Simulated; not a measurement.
Relaxed free-standing sheet of PbSO (a trial structure of the 1T type):

```xyz
3
Lattice="3.6123 0.0000 0.0000 -1.8061 3.1283 0.0000 0.0000 0.0000 32.0000" Properties=species:S:1:pos:R:3 pbc="T T F"
Pb    0.0000    0.0000   16.2071
O     0.0000    2.0856   17.1907
S     1.8061    1.0428   14.6022
```

These are results of DFT PBE+D3(BJ), scalar-relativistic, plane waves, PAW, not measurements. Plane waves to 420 eV, a k mesh through Γ of 12×12×1 on the computed 3-atom cell and Gaussian smearing (0.01 eV); no spin polarisation. No periodic images along c.

```json
{
  "Band gap on the sampled k points": "0.20 eV",
  "Least direct gap": "0.20 eV (the gap is direct)",
  "Ionisation potential from the Kohn-Sham band edge": "6.67 eV (top face), 6.37 eV (bottom face)",
  "Electron affinity from the Kohn-Sham band edge": "6.47 eV (top face), 6.18 eV (bottom face)",
  "Bader charges (e)": "Pb1 1.58, O2 -0.98, S3 -0.61"
}
```

Spin-orbit coupling is left out, which matters for the bands of heavy elements. Gaps are read on the k points sampled, so a band crossing between them can be missed.

The PBE+D3(BJ) single point behind this (3 atoms in its input) took 87 s of wall time on one thread (processor not recorded). The program was a development build.
